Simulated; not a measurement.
A trial structure of PC was built thus: species swapped into a database cell of LiC (Immm, No. 71), with P on the Li sites. Its size is a rough estimate.

```yaml
crystal:
  lattice:
    - [-1.99209, 2.66348, 2.95677]
    - [1.99209, -2.66348, 2.95677]
    - [1.99209, 2.66348, -2.95677]
  atoms:
    - { symbol: P, position: [0.73931, 0.23931, 0.50000] }
    - { symbol: P, position: [0.26069, 0.76069, 0.50000] }
    - { symbol: C, position: [0.86974, 0.00000, 0.86974] }
    - { symbol: C, position: [0.13026, 0.00000, 0.13026] }
```

Theory: DFT PBE, scalar-relativistic, plane waves, PAW. Cutoff 420 eV, Gaussian smearing, Γ-centred meshes. Cell and atoms relax first on a coarse mesh, the cell is then made exact in the group found at 0.06 to 0.08 Å, and last on a converged mesh; the steps can't lower the symmetry of their start. No spin polarisation.

A guess keeps its type if space group and coordination stay and the shape of the cell changes little (axis ratios within about 15 %, angles within 6°); the volume may change.

Question: Does this structure survive the relaxation?

Answer: It doesn't keep its type. The symmetry stays Immm (No. 71). The volume per atom shrinks by 6.3 %, from 15.7 to 14.7 Å³. The shortest distance goes from 1.39 Å (C–C) to 1.36 Å (C–C). Counting neighbours within 15 % of an atom's shortest distance, the start has C 1, P 6 and the end C 1, P 2. In detail, at the end P has 2 C at 1.81 Å; C is surrounded by 1 C at 1.36 Å and 2 P at 1.81 Å.

```cif
data_structure
_symmetry_space_group_name_H-M 'Immm'
_symmetry_Int_Tables_number 71
_cell_length_a 2.8877
_cell_length_b 3.7651
_cell_length_c 10.8107
_cell_angle_alpha 90.000
_cell_angle_beta 90.000
_cell_angle_gamma 90.000
_cell_volume 117.54
loop_
_atom_site_label
_atom_site_type_symbol
_atom_site_symmetry_multiplicity
_atom_site_Wyckoff_symbol
_atom_site_fract_x
_atom_site_fract_y
_atom_site_fract_z
_atom_site_occupancy
P1 P 4 j 0.50000 0.00000 0.62586 1
C1 C 4 g 0.00000 0.18109 0.00000 1
```

The last run used a 16×16×16 mesh for its 4-atom cell and Gaussian smearing of 0.10 eV. No dispersion correction is applied, so the spacing and binding between layers, chains or molecules are poorly described. A later test with randomly moved atoms ended 4 meV/atom lower, in Cmmm at a loose tolerance, which is no clear verdict on its stability. Another cell of the same search, in Pnnm, lies 134 meV/atom lower, so this cell isn't the stable form at this level.

Wall times, where recorded: PBE single point (2 runs, 4 atoms), 7.2 to 7.5 s each; PBE cell relaxation (4 runs, 4 to 8 atoms), 31 s to 4.3 min each. They ran on one thread of Intel Xeon Platinum 8488C (Sapphire Rapids). Launch command: `dft run input.yaml --threads 1 --pin off --max-ram 2560MiB --backend cpu --events-out ev --progress --plain --runs-dir out`. The times give a sense of scale, and aren't a controlled comparison. The hosts were shared, and the program was a development build.
